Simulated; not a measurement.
# La, hcp: geometry optimisation

Theory: DFT, PBE, plane waves (420 eV) with PAW, scalar-relativistic.

k-point mesh 10×10×5, Fermi-Dirac smearing 0.1 eV, no spin polarisation. Cell and atoms relax.

Starting structure:

```
La
1.0
     3.75424    0.00000    0.00000
    -1.87712    3.25126    0.00000
     0.00000    0.00000    6.13067
La
2
Direct
  0.33333 0.66667 0.25000
  0.66667 0.33333 0.75000
```

Task: The pressure at the start is 0.3 GPa. By how much does the volume change?

Result: From 37.42 to 37.86 Å³ per atom, 1.2 %. The final cell has a = 3.783 Å, c = 6.109 Å (c/a = 1.615).

Task: How much energy does the relaxation gain?

Result: 0.6 meV per atom.

Path of the relaxation (the plane waves are chosen anew near the end, which can shift the energy a little):

| step | E − E(final) (meV/atom) | V (Å³/atom) | P (GPa) | max force (eV/Å) |
| --- | --- | --- | --- | --- |
| 0 | 0.62 | 37.416 | 0.27 | 0.000 |
| 1 | 0.18 | 37.686 | 0.10 | 0.000 |
| 2 | 0.02 | 37.873 | -0.02 | 0.000 |
| 3 | 0.01 | 37.864 | -0.01 | 0.000 |
| 4 | 0.00 | 37.864 | -0.01 | 0.000 |

The PBE relaxation behind this (2 atoms in its input) took 24 s of wall time on one thread (processor not recorded). The program was a development build.
